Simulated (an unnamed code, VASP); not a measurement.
**Two plane-wave programs on Hf3N4**

```
Hf N
1.0
     4.45579    0.00000    0.00000
     0.00000    4.45579    0.00000
     0.00000    0.00000    4.45579
Hf N
3 4
Direct
  0.50000 0.50000 0.00000
  0.00000 0.50000 0.50000
  0.50000 0.00000 0.50000
  0.50000 0.50000 0.50000
  0.50000 0.00000 0.00000
  0.00000 0.50000 0.00000
  0.00000 0.00000 0.50000
```

Change from the starting cell: species swapped into the W3N4 type (Pm-3m, No. 221).

Alike in both runs: functional PBE; k mesh 8 × 8 × 8; occupations gaussian, width 0.1 eV; no spin polarisation.

The unnamed code relaxed the structure, and its values are those at the end. VASP's run is a single point on that final structure, the one shown.

```csv
,VASP,unnamed code
version,VASP 6.6.1,unnamed code
potentials or method,"VASP PAW PBE potentials, release 64 (Hf_pv, N)","scalar-relativistic, plane waves, PAW"
plane-wave cutoff (eV),520,420
valence electrons in the cell,50,98
```

|  | VASP | unnamed code | unnamed code less VASP |
| --- | --- | --- | --- |
| gap on the k mesh at the Fermi level (eV) | none | none | - |
| pressure (GPa) | -1.7 | 0.0 | +1.71 |

A gap of «none» marks a metal or a gap that the smearing closes. The two sets of potentials don't hold the same shells in valence.

The runs have no spin-orbit coupling, so splittings on Hf are missing.

How long it took:

- unnamed code: 42 s of wall time on 1 thread of an Arm Neoverse V2, started by `dft run input.yaml --threads 1 --pin off --max-ram 2048MiB --backend cpu --events-out ev --progress --plain --runs-dir out`.

Each time is that of a single run on a host shared with other jobs, which can slow it. The unnamed code's time covers its whole relaxation, of 4 steps. The unnamed code was a development build. These times show the scale of the cost.
